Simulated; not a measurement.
Input

```yaml
crystal:
  lattice:
    - [14.0, 0.0, 0.0]
    - [0.0, 14.4, 0.0]
    - [0.0, 0.0, 14.8]
  atoms:
    - { symbol: Al, position: [0.5, 0.5, 0.5], spin: 1.0 }
  symmetry: { detect: false, time_reversal: true }
hamiltonian:
  xc: revpbe
  pseudopotentials:
    kind: paw
    paw:
      Al: "pseudopotentials/Al.paw"
basis:
  ecutwfc: 420
  fft_grid_basis: typed
kpoints:
  mp_grid: { grid: [1, 1, 1], shift: [0, 0, 0] }
magnetization:
  spin_polarized: true
scf:
  occupations: { method: fermi_dirac, width: 0.01 }
```

Terminal output

```
Engine: dft, aarch64-unknown-linux-gnu
Pseudopotentials: kind: paw
Pseudopotential: Al, paw, valence charge 3, recommended cutoff 420 eV (normal) 
Functional definition: revPBE
  parameter kappa = 1.245
  parameter beta = 0.06672455060314922
  exchange = pbe_x(kappa = kappa, mu = beta*pi^2/3)
  correlation = pbe_c(beta = beta)
Crystal: 1 atoms, lattice volume = 2983.680 Å³
Basis set: ecut = 420 eV, 58327 PW (Γ)
Bands: 6, of which v1, the nominal top of the filled ones, is band 2 counted from 1 (1 counted from 0)
Symmetry: 1 space group operations
k-points: 1
Non-local potential: Al, projectors of the file, l = 0: 2, l = 1: 2, l = 2: 1
PAW form: soft (Blöchl's): semilocal exchange-correlation on the pseudo side does not see the compensation charge
PAW frozen core: Al, regenerated for the run's functional, and the local potential with it (the file was generated under x = pbe(κ = 0.804, μ = 0.2195149727645171), c = pbe(β = 0.06672455060314922))
PAW one-centre angular grid: Al, 110 points (default); XC on 64 Gauss nodes
Initial density: superposition of atomic densities (neutral atoms: chi_scale 0, normalization atom)
Starting moments: Σ|m| = 1 μB on 1 of 1 site
Initial wavefunctions: pseudopotential atomic-orbital guess
Functional: x = revpbe(κ = 1.245, μ = 0.2195149727645171), c = pbe(β = 0.06672455060314922)
iter 1 solved again at ethr=2.26e-5 eV; its pass at ethr=3.10e-3 eV (dr2=6.77e-4 eV) is discarded
SCF iter   1: F=—  HF=-536.290637 eV  |F-HF|=—  |Δ(HF+E_count)|=         —  Δρ=5.05e-4 (↑5.05e-4 ↓5.01e-4)  dr2=7.33e-4  dr2_m=6.85e-3  M=1.000 μB ∫|m|=1.000 μB  β_m=0.30  ethr=2.26e-5  ⟨swp⟩=5.0  Hψ=169  notcnv=0
spin=Collinear: Resta preconditioning applied to the charge; magnetization (m = ρ↑ − ρ↓) channel mixes plain (no charge-response kernel on spin).
SCF iter   2: F=—  HF=-536.301676 eV  |F-HF|=—  |Δ(HF+E_count)|=   1.10e-2  Δρ=3.82e-4 (↑3.82e-4 ↓3.65e-4)  dr2=2.69e-4  dr2_m=3.78e-3  M=1.000 μB ∫|m|=1.000 μB  β_m=0.30  ethr=2.26e-5  ⟨swp⟩=5.0  Hψ=48  notcnv=0
spin-set hold released at iteration 2 (site moments show no strong build): the magnetisation degrees of freedom join the quasi-Newton model from the next iteration; the mixer history was kept
SCF iter   3: F=—  HF=-536.307831 eV  |F-HF|=—  |Δ(HF+E_count)|=   6.15e-3  Δρ=2.88e-4 (↑2.88e-4 ↓2.66e-4)  dr2=7.15e-5  dr2_m=2.10e-3  M=1.000 μB ∫|m|=1.000 μB  β_m=0.06  ethr=8.98e-6  ⟨swp⟩=7.5  Hψ=43  notcnv=0  defer=1
SCF iter   4: F=—  HF=-536.310140 eV  |F-HF|=—  |Δ(HF+E_count)|=   2.31e-3  Δρ=2.47e-4 (↑2.47e-4 ↓2.19e-4)  dr2=1.62e-4  dr2_m=1.47e-3  M=1.000 μB ∫|m|=1.000 μB  β_m=0.51  ethr=2.38e-6  ⟨swp⟩=3.0  Hψ=45  notcnv=0  defer=1
SCF iter   5: F=—  HF=-536.315422 eV  |F-HF|=—  |Δ(HF+E_count)|=   5.28e-3  Δρ=2.93e-4 (↑2.93e-4 ↓5.86e-5)  dr2=5.12e-3  dr2_m=6.91e-4  M=1.000 μB ∫|m|=1.000 μB  β_m=0.58  ethr=2.38e-6  ⟨swp⟩=5.5  Hψ=40  notcnv=0  defer=2
...
SCF iter  18: F=—  HF=-536.430893 eV  |F-HF|=—  |Δ(HF+E_count)|=   9.09e-7  Δρ=5.19e-7 (↑5.19e-7 ↓4.05e-7)  dr2=1.96e-8  dr2_m=3.07e-9  M=1.000 μB ∫|m|=1.051 μB  ethr=3.64e-10  ⟨swp⟩=5.5  Hψ=85  notcnv=0
SCF iter  19: F=—  HF=-536.430893 eV  |F-HF|=—  |Δ(HF+E_count)|=   4.02e-7  Δρ=3.93e-7 (↑3.50e-7 ↓3.93e-7)  dr2=2.80e-9  dr2_m=3.43e-9  M=1.000 μB ∫|m|=1.051 μB  ethr=3.64e-10  ⟨swp⟩=4.0  Hψ=79  notcnv=0
SCF iter  20: F=—  HF=-536.430893 eV  |F-HF|=—  |Δ(HF+E_count)|=   3.18e-7  Δρ=2.73e-7 (↑2.54e-7 ↓2.73e-7)  dr2=4.33e-9  dr2_m=1.03e-9  M=1.000 μB ∫|m|=1.051 μB  ethr=9.33e-11  ⟨swp⟩=4.0  Hψ=79  notcnv=0
SCF iter  21: F=—  HF=-536.430894 eV  |F-HF|=—  |Δ(HF+E_count)|=   3.02e-7  Δρ=3.58e-7 (↑3.03e-7 ↓3.58e-7)  dr2=3.84e-9  dr2_m=2.51e-9  M=1.000 μB ∫|m|=1.051 μB  ethr=9.33e-11  ⟨swp⟩=4.5  Hψ=82  notcnv=0
SCF iter  22: F=—  HF=-536.430894 eV  |F-HF|=—  |Δ(HF+E_count)|=   4.20e-7  Δρ=2.70e-7 (↑2.07e-7 ↓2.70e-7)  dr2=3.99e-9  dr2_m=7.95e-10  M=1.000 μB ∫|m|=1.051 μB  ethr=9.33e-11  ⟨swp⟩=4.5  Hψ=83  notcnv=0
SCF iter  23: F=—  HF=-536.430894 eV  |F-HF|=—  |Δ(HF+E_count)|=   3.66e-7  Δρ=4.01e-7 (↑2.76e-7 ↓4.01e-7)  dr2=3.81e-9  dr2_m=2.59e-9  M=1.000 μB ∫|m|=1.051 μB  ethr=9.33e-11  ⟨swp⟩=5.0  Hψ=84  notcnv=0
SCF iter  24: F=—  HF=-536.430895 eV  |F-HF|=—  |Δ(HF+E_count)|=   2.32e-7  Δρ=1.81e-7 (↑1.76e-7 ↓1.81e-7)  dr2=1.27e-9  dr2_m=6.27e-10  M=1.000 μB ∫|m|=1.051 μB  ethr=9.33e-11  ⟨swp⟩=4.5  Hψ=80  notcnv=0
SCF iter  25: F=—  HF=-536.430895 eV  |F-HF|=—  |Δ(HF+E_count)|=   1.06e-7  Δρ=2.15e-7 (↑1.25e-7 ↓2.15e-7)  dr2=1.38e-9  dr2_m=6.15e-10  M=1.000 μB ∫|m|=1.051 μB  ethr=4.25e-11  ⟨swp⟩=3.5  Hψ=73  notcnv=0
SCF iter  26: F=-536.430895 eV  HF=-536.430895 eV  |F-HF|=1.84e-9  |Δ(HF+E_count)|=   5.64e-8  Δρ=1.11e-7 (↑9.02e-8 ↓1.11e-7)  dr2=6.46e-10  dr2_m=1.64e-10  M=1.000 μB ∫|m|=1.051 μB  ethr=4.25e-11  ⟨swp⟩=2.0  Hψ=52  notcnv=0
SCF iter  27: F=-536.430895 eV  HF=-536.430895 eV  |F-HF|=1.84e-9  |Δ(HF+E_count)|=  4.55e-13  Δρ=1.11e-7 (↑9.02e-8 ↓1.11e-7)  dr2=6.44e-10  dr2_m=1.63e-10  M=1.000 μB ∫|m|=1.051 μB  ethr=2.15e-11  ⟨swp⟩=1.5  Hψ=50  notcnv=0
SCF 3 converged in 27 iterations: F = -536.430895 eV  dr2 = 6.44e-10
iteration 95: an SCF from beside this close, where the free energy lies 0.0013 eV over it, led to a lower state, with a moment of 1.00 μB
iteration 27: the least curvature of the free energy that was read at this close is 0.004 (0.324 in the run's own bands): near zero (its residual is 0.007), and the free energy falls along no way that was tried (none was if the reading's last walks met no value under 0.05)
The result is that of the SCF that stage 3 started: 0.12 eV lower in free energy than the state whose close was followed first; search 2, along the negative reading of a close, found none of its 10 points lower; 110 iterations were spent on what was left
SCF converged after 27 iterations
Stability not told: the SCF's own minimisation came to no verdict on its close; the lowest value that the minimisation read is 2.3e-2 (residual 6.1e-4): no lower mode is shown, and none is ruled out
Magnetization: 1.0000 μB (2.0000 up, 1.0000 down)
Absolute magnetization: 1.0591 μB (∫|ρ↑−ρ↓|, with the PAW one-centre terms)
Spin contamination: 0.0063 ħ² per cell (⟨S²⟩ above its minimum at these occupations)
Per-site moments (μB) at R_I (Å): [(0.9997047135219314, 5.775)]
Free energy (F): -536.430895 eV
Harris-Foulkes:  -536.430895 eV  (|F-HF|=1.84e-9)
Internal energy: -536.430895 eV  (E = F + TS)
E sigma→0 (E₀):  -536.430895 eV
Fermi energy:    -2.826595 eV
--- Per-component energies (eV) ---
  E_band       = -17.975690
  E_kinetic    = 16.282970
  E_local      = -74.239751  (includes V_loc(G=0)·N_el)
  E_nonlocal   = 11.686894
  E_hartree    = 27.110493
  E_xc         = -35.496648
  E_vxc        = -22.668826  (∫ρ·V_xc dr)
  E_paw        = -468.999698  (= ΣΔE_a)
  E_vpaw       = -3.257945  (= ΣTr[D̂ρ^β])
  E_aug_tail   = -0.000001  (compensation charges beyond the density's cutoff)
  E_ewald      = -12.760792
  E_core_change = -0.014361  (= ΣΔE_core)
  E_smearing   = -0.000000  (= −TS)
  E_closure    = 0.000000  (closes the sum)
  Σ components = -536.430895   (vs F -536.430895, Δ=0.00e0)
--- Band table (eV) ---
  k-point 0 ↑: bands = ["-7.7791", "-3.0181", "-2.6282", "-2.6280", "-0.4511", "0.3059"]
  k-point 0 ↓: bands = ["-7.1785", "-2.3980", "-2.3978", "-1.5728", "-0.1303", "0.5908"]
```

Command:

```sh
dft run input.yaml --threads 4 --pin off --max-ram 8192MiB --backend cpu --events-out ev --progress --plain --runs-dir out
```

On 4 threads of Arm Neoverse V1 (shared host) this took about 110 s of wall time and 410 s of CPU time, with 1.5 GiB at the peak.
